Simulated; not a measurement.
## Guessed and relaxed cells of Zn6O

The cell of Zn6O is invented: species swapped into a database cell of TeF6 (R-3, No. 148), with O on the Te sites and Zn on the F sites. Its size is a rough estimate.

start.cif

```cif
data_structure
_symmetry_space_group_name_H-M 'R-3:H'
_symmetry_Int_Tables_number 148
_cell_length_a 4.9006
_cell_length_b 4.9006
_cell_length_c 13.4849
_cell_angle_alpha 90.000
_cell_angle_beta 90.000
_cell_angle_gamma 120.000
_cell_volume 280.46
loop_
_atom_site_label
_atom_site_type_symbol
_atom_site_symmetry_multiplicity
_atom_site_Wyckoff_symbol
_atom_site_fract_x
_atom_site_fract_y
_atom_site_fract_z
_atom_site_occupancy
Zn1 Zn 18 f 0.29502 0.30262 0.07677 1
O1 O 3 a 0.00000 0.00000 0.00000 1
```

The calculation used DFT PBE, scalar-relativistic, plane waves, PAW. Cutoff 420 eV, Gaussian smearing, Γ-centred meshes. Cell and atoms relax first on a coarse mesh, the cell is then made exact in the group found at 0.06 to 0.08 Å, and last on a converged mesh; the steps can't lower the symmetry of their start. No spin polarisation.

end.cif

```cif
data_structure
_symmetry_space_group_name_H-M 'R-3:H'
_symmetry_Int_Tables_number 148
_cell_length_a 5.1122
_cell_length_b 5.1122
_cell_length_c 13.4017
_cell_angle_alpha 90.000
_cell_angle_beta 90.000
_cell_angle_gamma 120.000
_cell_volume 303.32
loop_
_atom_site_label
_atom_site_type_symbol
_atom_site_symmetry_multiplicity
_atom_site_Wyckoff_symbol
_atom_site_fract_x
_atom_site_fract_y
_atom_site_fract_z
_atom_site_occupancy
Zn1 Zn 18 f 0.02139 0.69578 0.24586 1
O1 O 3 a 0.00000 0.00000 0.00000 1
```

The symmetry stays R-3 (No. 148). The volume per atom grows by 8.2 %, from 13.4 to 14.4 Å³. The shortest distance goes from 1.79 Å (Zn–O) to 2.18 Å (Zn–O).

```json
{"Volume per atom": "14.44 Å³", "Density": "6.71 g/cm³", "Formation energy": "−0.19 eV/atom", "Gap on the 6×6×6 mesh of the 7-atom cell": "0 eV (a metal)"}
```

Energies over the elements count from the elements' standard structures at the same level (O₂ as a molecule), with no fitted energy shifts.

The last run used Gaussian smearing of 0.10 eV. A structure relaxed within its symmetry needn't be a true minimum. Another cell of the same search, in P3m1, lies 100 meV/atom lower, so this cell isn't the stable form at this level.

Wall time of the runs with 7 atoms in the input, where recorded: PBE single point (2 runs), 50 to 51 s each; PBE cell relaxation (3 runs), 35 s to 3.9 min each. They ran on one thread of Arm Neoverse V2. Launch command: `dft run input.yaml --threads 1 --pin off --max-ram 2560MiB --backend cpu --events-out ev --progress --plain --runs-dir out`. Each time covers all that its run computed. The hosts were shared with other jobs. The program was a development build.
